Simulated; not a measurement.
## Na4HgP2: reading a single point

```xyz
7
Lattice="4.9727 -0.0319 0.0167 -2.5140 4.2103 -0.0471 0.0467 -2.8719 8.5564" Properties=species:S:1:pos:R:3 pbc="T T T"
Na   -0.1027   -0.0534    5.1493
Na    2.4007    1.3345    3.2453
Hg    0.0985   -2.7955    8.5325
P     0.0094   -0.0428    2.5091
Na    2.4782    1.3312    6.1030
Na    0.0569    2.7611    1.7916
P     2.4994   -1.4207    6.8308
```

Single point with PBE, no spin polarisation. Cutoff 420 eV, PAW datasets, 4×5×2 (shifted by 0.5, 0, 0.5 steps) k mesh, fermi-dirac filling (width 0.1 eV).

Task: Is it stable against the elements?

Result: 0.01 eV an atom against the elements' usual phases (free molecules for gases, crystals otherwise, with no correction for O₂ or N₂), too near zero to call. Relaxing would lower it.

Task: What is the character of the valence top and the conduction bottom?

Result: Within 0.7 eV of the edges, the states project mainly on P p (91 %) below the gap and on P p (51 %), Hg s (23 %) and Na s (12 %) above it.

Task: Metal or insulator? Give the gap.

Result: The gap on the k mesh is 0.60 eV; the mesh may miss the band edges, so the true gap of this level can be smaller.

Task: What does the stress say?

Result: The pressure is 0.9 GPa (compression positive), so with the atoms held at these fractions the cell would first expand; the forces are large, so a full relaxation may end otherwise. The principal stresses -1.8, -0.2, 4.9 GPa differ, so its shape would change too.

Task: Where is the largest force?

Result: The largest is on Hg3: 1.87 eV/Å, components (0.22, -0.10, 1.85). It makes 174° with the line to a nearest neighbour, Na5 at 2.40 Å, pointing away from it.

Task: What do density and ELF say about some of the short contacts?

Result: Hg–Na at 2.40 Å: least valence density 0.25 e/Å³ and ELF 0.07 there. Na–P at 2.64 Å: least valence density 0.14 e/Å³ and ELF 0.04 there, a closed-shell (ionic or weak) contact. Na–Na at 2.86 Å: least valence density 0.03 e/Å³ and ELF 0.02 there, so no covalent bond. Hg–P at 2.54 Å is left out, since its least density falls inside a PAW sphere. Both are smooth PAW fields, read partly inside the augmentation spheres.

Origin: a cell with a point defect, so it need not be a known compound. Caveats: an odd or shifted mesh can miss the band edges, so this level's true gap may be smaller; no spin-orbit coupling, which can shift this gap by tenths of an eV; atoms or cell far from equilibrium.

Cost: the run behind this (7 atoms in its input) took 16 s of wall time on 2 threads (processor not recorded). The program was a development build.
